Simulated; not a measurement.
Structure: Li3As (BiF3 type), at its r2SCAN minimum. The symmetry is Fm-3m (No. 225, cubic); a = 6.108 Å in the conventional setting, 14.24 Å³ an atom. Around Li lie 4 Li at 2.64 Å and 4 As at 2.64 Å; around Li lie 8 Li at 2.64 Å and 6 As at 3.05 Å; around As lie 14 Li at 2.64–3.05 Å.

3 runs of the program on this cell differ in the functional (and in the settings that go with it). Levels are in eV from each run's valence top; v1 is the last filled band, c1 the first empty one.

Run A, mean stress +0.5 GPa (compression positive):
```
point     v2     v1    c1    c2
    Γ  -0.01  -0.01  2.40  3.72
    X  -2.18  -2.18  1.18  4.13
    U  -2.93  -1.78  2.03  5.49
    L  -0.63  -0.63  2.71  2.84
    W  -2.82  -2.47  3.33  4.01
```

Run B, mean stress -0.4 GPa (compression positive):
```
point     v2     v1    c1    c2
    Γ  -0.01  -0.01  3.22  4.44
    X  -2.38  -2.38  1.77  4.83
    U  -3.22  -1.94  2.69  6.31
    L  -0.69  -0.69  3.49  3.54
    W  -3.12  -2.69  4.16  4.74
```

Run C, mean stress 0.0 GPa (compression positive):
```
point     v2     v1    c1    c2
    Γ   0.00   0.00  3.10  4.24
    X  -2.19  -2.19  1.64  4.62
    U  -2.96  -1.79  2.52  6.07
    L  -0.64  -0.64  3.34  3.36
    W  -2.87  -2.48  3.98  4.47
```

**Question.** Match the runs to PBE, r2SCAN, HSE06.

**Answer.** A is PBE, B is HSE06, C is r2SCAN. In order of the gap: PBE 1.18, r2SCAN 1.64, HSE06 1.77 eV. The stress vanishes for r2SCAN, which relaxed the cell.

No spin polarisation and no zero-point or thermal motion; the cell was built from a prototype and may be hypothetical.

The runs are scalar-relativistic, without spin-orbit coupling.

The stress of a hybrid is loosely converged in these runs.

The meshes of the hybrids are coarse, so their gaps aren't converged to the digits shown.

Wall-clock times with 4 atoms in the input: PBE band structure, 1.5 s; r2SCAN single point, 3 s; PBE relaxation, 3.7 s; r2SCAN relaxation, 4 s; HSE06 single point, 87 s. They ran on 2 threads of Arm Neoverse V1. Launch command: `dft run input.yaml --threads 2 --pin off --max-ram 2211MiB --backend cpu --events-out ev --progress --plain --runs-dir out`. The times give a sense of scale, and aren't a controlled comparison. The hosts were shared, so the times are rough. The program was a development build.
